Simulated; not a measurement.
An input and the part of its output that reports the observables at the nuclei.

The cell is a structure deposited in the COD whose atoms were relaxed with PBE, the cell held.

```yaml
crystal:
  lattice:
    - [11.013, 0.0, 0.0]
    - [0.0, 7.632, 0.0]
    - [0.0, 0.0, 5.621]
  atoms:
    - { symbol: Sr, position: [0.9611218681, 0.25, 0.4608500857] }
    - { symbol: Sr, position: [0.5388781319, 0.75, 0.9608500857] }
    - { symbol: Sr, position: [0.4611218681, 0.25, 0.0391499143] }
    - { symbol: Sr, position: [0.0388781319, 0.75, 0.5391499143] }
    - { symbol: Ta, position: [0.1427654763, 0.004326282, 0.0369403799] }
    - { symbol: Ta, position: [0.3572345237, 0.995673718, 0.5369403799] }
    - { symbol: Ta, position: [0.6427654763, 0.495673718, 0.4630596201] }
    - { symbol: Ta, position: [0.8572345237, 0.504326282, 0.9630596201] }
    - { symbol: Ta, position: [0.8572345237, 0.995673718, 0.9630596201] }
    - { symbol: Ta, position: [0.6427654763, 0.004326282, 0.4630596201] }
    - { symbol: Ta, position: [0.3572345237, 0.504326282, 0.5369403799] }
    - { symbol: Ta, position: [0.1427654763, 0.495673718, 0.0369403799] }
    - { symbol: O, position: [0.3523936528, 0.25, 0.467150486] }
    - { symbol: O, position: [0.1476063472, 0.75, 0.967150486] }
    - { symbol: O, position: [0.8523936528, 0.25, 0.032849514] }
    - { symbol: O, position: [0.6476063472, 0.75, 0.532849514] }
    - { symbol: O, position: [0.2119821788, 0.5514524165, 0.3626097528] }
    - { symbol: O, position: [0.2880178212, 0.4485475835, 0.8626097528] }
    - { symbol: O, position: [0.7119821788, 0.9485475835, 0.1373902472] }
    - { symbol: O, position: [0.7880178212, 0.0514524165, 0.6373902472] }
    - { symbol: O, position: [0.7880178212, 0.4485475835, 0.6373902472] }
    - { symbol: O, position: [0.7119821788, 0.5514524165, 0.1373902472] }
    - { symbol: O, position: [0.2880178212, 0.0514524165, 0.8626097528] }
    - { symbol: O, position: [0.2119821788, 0.9485475835, 0.3626097528] }
    - { symbol: O, position: [0.9749118434, 0.5356728409, 0.2194200248] }
    - { symbol: O, position: [0.5250881566, 0.4643271591, 0.7194200248] }
    - { symbol: O, position: [0.4749118434, 0.9643271591, 0.2805799752] }
    - { symbol: O, position: [0.0250881566, 0.0356728409, 0.7805799752] }
    - { symbol: O, position: [0.0250881566, 0.4643271591, 0.7805799752] }
    - { symbol: O, position: [0.4749118434, 0.5356728409, 0.2805799752] }
    - { symbol: O, position: [0.5250881566, 0.0356728409, 0.7194200248] }
    - { symbol: O, position: [0.9749118434, 0.9643271591, 0.2194200248] }
    - { symbol: O, position: [0.3704000314, 0.75, 0.644349365] }
    - { symbol: O, position: [0.1295999686, 0.25, 0.144349365] }
    - { symbol: O, position: [0.8704000314, 0.75, 0.855650635] }
    - { symbol: O, position: [0.6295999686, 0.25, 0.355650635] }
kpoints:
  mp_grid: { grid: [2, 3, 4] }
scf:
  occupations: { method: fermi_dirac, width: 0.02 }
hamiltonian:
  xc: r2scan
  pseudopotentials: { kind: paw }
output:
  forces: true
  stress: true
  populations: true
  efg:
    quadrupole_moments_barn: { Sr: 0.305, Ta: 3.17, O: -0.02558 }
    contact_densities: true
  write_density: true
  write_potential: true
  elf: true
  volumetric_format: npy
```

```sh
dft run input.yaml --threads 1 --pin off --max-ram 3072MiB --backend cpu --events-out ev --progress --plain --runs-dir out
```

Of the output, the block on the nuclei alone is shown; the set-up, the SCF iterations, energies, forces and stress are cut. One atom of each set with nearly equal values is shown.

```
--- PAW observables at the nuclei: V_zz in 10²¹ V/m², potentials from the cell's mean, atoms counted from 1 ---
  atom   1  Sr V_zz =    +6.740604   η = 0.0343   by run symmetry: allowed   C_q = +49.7111 MHz
            electrostatic potential = -5512.884492 V   contact ρ = 400755.288142 e/Å³
  atom   5  Ta V_zz =   -10.750760   η = 0.4995   by run symmetry: allowed   C_q = -824.0486 MHz
            electrostatic potential = -14487.379639 V   contact ρ = 8150768.319671 e/Å³
  atom  13  O  V_zz =    -1.751040   η = 0.8071   by run symmetry: allowed   C_q = +1.0831 MHz
            electrostatic potential = -626.886205 V   contact ρ = 2151.812602 e/Å³
  atom  17  O  V_zz =    -2.431080   η = 0.6875   by run symmetry: allowed   C_q = +1.5037 MHz
            electrostatic potential = -626.581403 V   contact ρ = 2151.898500 e/Å³
  atom  25  O  V_zz =    -1.418085   η = 0.6447   by run symmetry: allowed   C_q = +0.8771 MHz
            electrostatic potential = -626.824622 V   contact ρ = 2151.886931 e/Å³
  atom  33  O  V_zz =    +2.076906   η = 0.3072   by run symmetry: allowed   C_q = -1.2846 MHz
            electrostatic potential = -626.944634 V   contact ρ = 2151.712773 e/Å³
```

Hardware: 1 thread of AMD EPYC 9R45 (Zen 5) (x86_64; 16 cores open to the job, memory cap 3.0 GiB, no GPU), a shared host with a load of 0.2 a core. Wall time 69 s, CPU time 69 s, peak memory 2.2 GiB.

The largest force is 0.3 eV/Å, so the atoms aren't at the calculated equilibrium and relaxing them would move these values. Without spin–orbit coupling the gradients at and beside Ta can be off by some per cent, at some sites by more. With these PAW files V_zz is typically within 2 to 3 % of all-electron values, but misses above 10 % occur on Ta.
